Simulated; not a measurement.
Ca: pressure and energy change per atom as volume scale varies

Plane-wave DFT, scalar-relativistic PAW made under PBE with cores redone for the functional, no dispersion; the given relaxed cell is scaled uniformly, energy at zero smearing counts from the unscaled cell, pressure at the given Fermi-Dirac smearing is positive in compression. The results are calculated, by an electronic-structure code.

The cell before it is scaled or strained (space group P6_3/mmc, No. 194):
```
cell vectors (Å)
   3.9754     0.0000     0.0000
  -1.9877     3.4428     0.0000
   0.0000     0.0000    13.0257
atoms (fractions of the cell vectors)
Ca  0.00000  0.00000  0.00000
Ca  0.00000  0.00000  0.50000
Ca  0.33333  0.66667  0.25000
Ca  0.66667  0.33333  0.75000
```

Settings of every row: spin polarised no; functional RPBE; wave cutoff 420 eV; smearing width 0.1 eV; k mesh 10x10x3.

Atom starting moment: 0 on all atoms.

Limits: the cell comes from a prototype or a list of computed structures and needn't be the stable phase.

| row | volume scale | V (Å³/atom) | pressure (GPa) | energy change per atom (meV) |
| --- | --- | --- | --- | --- |
| 1 | 0.88 | 39.221 | 2.56 | 38.55 |
| 2 | 0.92 | 41.004 | 1.56 | 16.07 |
| 3 | 0.96 | 42.786 | 0.72 | 3.76 |
| 4 | 1.04 | 46.352 | -0.58 | 3.44 |
| 5 | 1.08 | 48.135 | -1.08 | 12.91 |
| 6 | 1.12 | 49.917 | ? | ? |

Question: what pressure and energy change per atom should row 6 give?

Worked fit of pressure. Take u = (V_r/V)^(2/3) − 1 with V_r = 42.786 Å³ an atom, which is twice the finite (Eulerian) strain; such expansions in the strain, on which the Birch-Murnaghan equation of state is built, carry the rest volume and the bulk modulus. The shown rows have u = 0.05971, 0.02877, 0, -0.05197, -0.07553. Least squares give pressure = 0.72 + 27.72 × u + 51.6 × u² GPa; a straight line predicts inner rows, each left out in turn, worse (root mean square 0.11 against 0.0013 GPa). All shown rows lie on it to the printed digit. The pressure vanishes at u = -0.0274, or V = 44.6 Å³ an atom, and there the bulk modulus at fixed shape and fractions is B = −V dP/dV = (2/3)(1 + u) dP/du = 16.1 GPa. Letting shape and atoms relax would as a rule lower it, by much in layered, chain or molecular crystals. The withheld row has u = -0.09766, so the fit gives 0.72 + 27.72 × (-0.09766) + 51.6 × (-0.09766)² = -1.50 GPa.

The calculation gave -1.5 GPa. The fit meets it to the printed digit. This row lies beyond the range of the fit.

Worked fit of energy change per atom. Take u = (V_r/V)^(2/3) − 1 with V_r = 42.786 Å³ an atom, which is twice the finite (Eulerian) strain; such expansions in the strain, on which the Birch-Murnaghan equation of state is built, carry the rest volume and the bulk modulus. The shown rows have u = 0.05971, 0.02877, 0, -0.05197, -0.07553. Least squares give energy change per atom = 3.761 + 273.28 × u + 5202.8 × u² meV; a straight line predicts inner rows, each left out in turn, worse (root mean square 11 against 0.21 meV). The rows lie off it by -0.08, 0.14, 0.00, -0.17, 0.11 (root mean square 0.12 meV). The withheld row has u = -0.09766, so the fit gives 3.761 + 273.28 × (-0.09766) + 5202.8 × (-0.09766)² = 26.69 meV.

The calculation gave 27.46 meV. The fit lies 0.77 meV (2.8 % of the value, 2.2 % of the column's range) below it; its largest miss of a shown row is 0.17 meV. This row lies beyond the range of the fit.

Cost: 7 timed runs behind this (RPBE equation of state; inputs of 4 atoms) took 3.3 to 5.7 s of wall time each (median 4.5 s), on 2 threads of Intel Xeon Platinum 8175M (Skylake/Cascade Lake). The hosts were shared, and the program was a development build.
